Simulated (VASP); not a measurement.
From VASP inputs to the unnamed code: MgTe (rocksalt)

INCAR

```
LCHARG = .TRUE.
IBRION = -1
LWAVE = .FALSE.
ENCUT = 520
PREC = Accurate
GGA = PS
SIGMA = 0.01
LASPH = .TRUE.
ISMEAR = 0
NELM = 120
NSW = 0
NBANDS = 11
LELF = .TRUE.
ISIF = 2
LREAL = .FALSE.
EDIFF = 1E-7
```

KPOINTS

```
KPOINTS created by Atomic Simulation Environment
0
Gamma
8 8 8
0 0 0
```

KPOINTS_OPT

```
special points
7
Reciprocal
0.0000000000 0.0000000000 0.0000000000 1
0.5000000000 0.0000000000 0.5000000000 1
0.5000000000 0.2500000000 0.7500000000 1
0.3750000000 0.3750000000 0.7500000000 1
0.5000000000 0.5000000000 0.5000000000 1
0.6250000000 0.2500000000 0.6250000000 1
0.0750000000 0.0750000000 0.1500000000 1
```

POSCAR

```
Mg Te
 1.0000000000000000
    -0.0000000000000000    2.9754042771491207    2.9754042771491207
     2.9754042771491207   -0.0000000000000000    2.9754042771491207
     2.9754042771491207    2.9754042771491207    0.0000000000000000
 Mg  Te
   1   1
Cartesian
 -0.0000000000000000 -0.0000000000000000  0.0000000000000000
  2.9754042771491203  2.9754042771491203  2.9754042771491203
```

VASP ran with the recommended PBE PAW datasets (8 valence electrons in the cell).

Q: Write an unnamed-code input for this cell and level of theory.

A: 

```yaml
crystal:
  lattice:
    - [0.0, 2.9754042771, 2.9754042771]
    - [2.9754042771, 0.0, 2.9754042771]
    - [2.9754042771, 2.9754042771, 0.0]
  atoms:
    - { symbol: Mg, position: [0.0, 0.0, 0.0] }
    - { symbol: Te, position: [0.5, 0.5, 0.5] }
kpoints:
  mp_grid: { grid: [8, 8, 8] }
  band_path:
    path:
      - [0.0, 0.0, 0.0]
      - [0.5, 0.0, 0.5]
      - [0.5, 0.25, 0.75]
      - [0.375, 0.375, 0.75]
      - [0.5, 0.5, 0.5]
      - [0.625, 0.25, 0.625]
      - [0.075, 0.075, 0.15]
    npoints: 1
hamiltonian:
  xc: pbesol
scf:
  occupations: { method: fixed }
  n_extra_bands: 4
output:
  forces: true
  stress: true
  eigenvalues: true
```

Other inputs would serve too.

|  | VASP | unnamed code |
| --- | --- | --- |
| gap between bands v and c | 0.42 eV | 0.43 eV |
| least direct gap | 2.10 eV | 2.10 eV |
| pressure | -1.1 GPa | -1.1 GPa |

The two codes use different PAW datasets and cutoffs. VASP's cell holds 8 valence electrons and the unnamed code's 26. The unnamed code's stress includes a Pulay correction; VASP's doesn't.

Timing: the PBEsol single point behind this (2 atoms in its input) needed 16 s of wall time on one MPI rank of Intel Xeon Platinum 8488C. The command was `mpirun -np 1 vasp_std`. The host was shared with other jobs.
